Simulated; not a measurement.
Input

```yaml
crystal:
  lattice:
    - [-1.5334336533, 1.5334336533, 1.5334336533]
    - [1.5334336533, -1.5334336533, 1.5334336533]
    - [1.5334336533, 1.5334336533, -1.5334336533]
  atoms:
    - { symbol: P, position: [0.0, 0.0, 0.0] }
hamiltonian:
  xc: rpbe
  pseudopotentials:
    kind: paw
    paw:
      P: "pseudopotentials/P.paw"
basis:
  ecutwfc: 420
  fft_grid_basis: typed
kpoints:
  mp_grid: { grid: [24, 24, 24], shift: [0, 0, 0] }
magnetization:
  spin_polarized: false
scf:
  occupations: { method: fermi_dirac, width: 0.1 }
```

Output

```
Engine: dft, aarch64-unknown-linux-gnu
Pseudopotentials: kind: paw
Pseudopotential: P, paw, valence charge 5, recommended cutoff 420 eV (normal) 
Functional definition: RPBE
  parameter kappa = 0.804
  parameter beta = 0.06672455060314922
  exchange = rpbe_x(kappa = kappa, mu = beta*pi^2/3)
  correlation = pbe_c(beta = beta)
Crystal: 1 atoms, lattice volume = 14.423 Å³
Basis set: ecut = 420 eV, 321 PW (Γ)
Bands: 7, of which v1, the nominal top of the filled ones, is band 3 counted from 1 (2 counted from 0)
Symmetry: 48 space group operations
Space group: Im-3m (ITA 229), of the structure as read, at distance tolerance 2.4e-5 Å
k-points: 413 of 13824
Non-local potential: P, projectors of the file, l = 0: 2, l = 1: 2, l = 2: 2
PAW form: soft (Blöchl's): semilocal exchange-correlation on the pseudo side does not see the compensation charge
PAW frozen core: P, regenerated for the run's functional, and the local potential with it (the file was generated under x = pbe(κ = 0.804, μ = 0.2195149727645171), c = pbe(β = 0.06672455060314922))
PAW one-centre angular grid: P, 110 points (default); XC on 64 Gauss nodes
Initial density: superposition of atomic densities (neutral atoms: chi_scale 0, normalization atom), corrected by the library's trained network
Initial wavefunctions: pseudopotential atomic-orbital guess
Functional: x = rpbe, c = pbe(β = 0.06672455060314922)
SCF iter   1: F=—  HF=-758.180185 eV  |F-HF|=—  |Δ(HF+E_count)|=         —  Δρ=3.34e-3  dr2=1.06e-3  ethr=1.77e-3  ⟨swp⟩=6.3  Hψ=27763  notcnv=0
SCF iter   2: F=—  HF=-758.179976 eV  |F-HF|=—  |Δ(HF+E_count)|=   2.09e-4  Δρ=1.56e-3  dr2=2.17e-4  ethr=2.12e-5  ⟨swp⟩=1.6  Hψ=6558  notcnv=0
SCF iter   3: F=—  HF=-758.179957 eV  |F-HF|=—  |Δ(HF+E_count)|=   1.85e-5  Δρ=1.75e-4  dr2=4.07e-6  ethr=4.34e-6  ⟨swp⟩=2.3  Hψ=3906  notcnv=0
SCF iter   4: F=—  HF=-758.179957 eV  |F-HF|=—  |Δ(HF+E_count)|=   4.50e-7  Δρ=8.37e-5  dr2=9.63e-7  ethr=8.13e-8  ⟨swp⟩=2.0  Hψ=3867  notcnv=0
SCF iter   5: F=—  HF=-758.179957 eV  |F-HF|=—  |Δ(HF+E_count)|=   3.80e-7  Δρ=3.24e-5  dr2=1.45e-7  ethr=1.93e-8  ⟨swp⟩=1.3  Hψ=3000  notcnv=0
SCF iter   6: F=-758.179957 eV  HF=-758.179957 eV  |F-HF|=3.07e-9  |Δ(HF+E_count)|=   6.58e-8  Δρ=6.12e-6  dr2=5.15e-9  ethr=2.00e-9  ⟨swp⟩=2.0  Hψ=5153  notcnv=0
SCF 1 converged in 6 iterations: F = -758.179957 eV  dr2 = 5.15e-9
SCF converged after 6 iterations
Free energy (F): -758.179957 eV
Harris-Foulkes:  -758.179957 eV  (|F-HF|=3.07e-9)
Internal energy: -758.163887 eV  (E = F + TS)
E sigma→0 (E₀):  -758.171922 eV
Entropy (-TS):   -0.016070 eV (-16.070 meV/atom)
Fermi energy:    11.249000 eV
--- Per-component energies (eV) ---
  E_band       = 24.255407
  E_kinetic    = 69.329508
  E_local      = -15.917637  (includes V_loc(G=0)·N_el)
  E_nonlocal   = 32.730813
  E_hartree    = 2.835958
  E_xc         = -61.265673
  E_vxc        = -60.558471  (∫ρ·V_xc dr)
  E_paw        = -572.258363  (= ΣΔE_a)
  E_vpaw       = -7.000936  (= ΣTr[D̂ρ^β])
  E_aug_tail   = 0.000004  (compensation charges beyond the density's cutoff)
  E_ewald      = -213.587948
  E_core_change = -0.030550  (= ΣΔE_core)
  E_smearing   = -0.016070  (= −TS)
  E_closure    = -0.000000  (closes the sum)
  Σ components = -758.179957   (vs F -758.179957, Δ=0.00e0)
```

Time and hardware: the run behind this took 1.5 s of wall time on 2 threads (processor not recorded). The program was a development build.
